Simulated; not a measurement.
Cu Kα1 powder pattern (kinematic, no thermal factors).
```json
{"2θ (°)": "18.07", "relative intensity": "78", "assignment": "1 0 0"}
{"2θ (°)": "25.67", "relative intensity": "100", "assignment": "1 1 0"}
{"2θ (°)": "36.62", "relative intensity": "57", "assignment": "2 0 0"}
{"2θ (°)": "41.12", "relative intensity": "41", "assignment": "2 1 0"}
{"2θ (°)": "45.25", "relative intensity": "46", "assignment": "2 1 1"}
{"2θ (°)": "52.75", "relative intensity": "38", "assignment": "2 2 0"}
{"2θ (°)": "56.22", "relative intensity": "21", "assignment": "3 0 0"}
{"2θ (°)": "59.56", "relative intensity": "20", "assignment": "3 1 0"}
{"2θ (°)": "65.92", "relative intensity": "13", "assignment": "2 2 2"}
{"2θ (°)": "68.98", "relative intensity": "9", "assignment": "3 2 0"}
{"2θ (°)": "71.98", "relative intensity": "23", "assignment": "3 2 1"}
{"2θ (°)": "77.84", "relative intensity": "6", "assignment": "4 0 0"}
{"2θ (°)": "80.72", "relative intensity": "13", "assignment": "4 1 0"}
{"2θ (°)": "83.57", "relative intensity": "12", "assignment": "4 1 1"}
{"2θ (°)": "89.24", "relative intensity": "18", "assignment": "4 2 0"}
```

The pattern is computed from a structure relaxed with the program, DFT PBE, scalar-relativistic, plane waves, PAW. Collinear spin, ending at 3.0 μB a primitive cell. Its elements are Hf, S, V.

Question: Give the structure.

Answer: HfVS$_{3}$.
Space group Pm-3m (No. 221). a = 4.904 Å, b = 4.904 Å, c = 4.904 Å, α = 90.00°, β = 90.00°, γ = 90.00°
| atom | site | symmetry | x | y | z |
| --- | --- | --- | --- | --- | --- |
| Hf | 1b | m-3m | 0.5000 | 0.5000 | 0.5000 |
| V | 1a | m-3m | 0.0000 | 0.0000 | 0.0000 |
| S | 3c | 4/mm.m | 0.5000 | 0.5000 | 0.0000 |

A pattern alone doesn't exclude other cells with like lines; this is the one computed.

Another cell of HfVS3 relaxed alike, in P4/mmm, lies 0.48 eV/atom lower, so this cell isn't the stable form at this level.

The cell was found from a structure generator's guess, not taken from experiment.

Wall time of the runs with 5 atoms in the input, where recorded: PBE cell relaxation (2 runs), 49 s to 2.4 min each; PBE single point, 6.9 min. They ran on one thread of Intel Xeon Platinum 8488C (Sapphire Rapids). Launch command: `dft run input.yaml --threads 1 --pin off --max-ram 2560MiB --backend cpu --events-out ev --progress --plain --runs-dir out`. Each time covers all that its run computed. The hosts were shared, and the program was a development build.
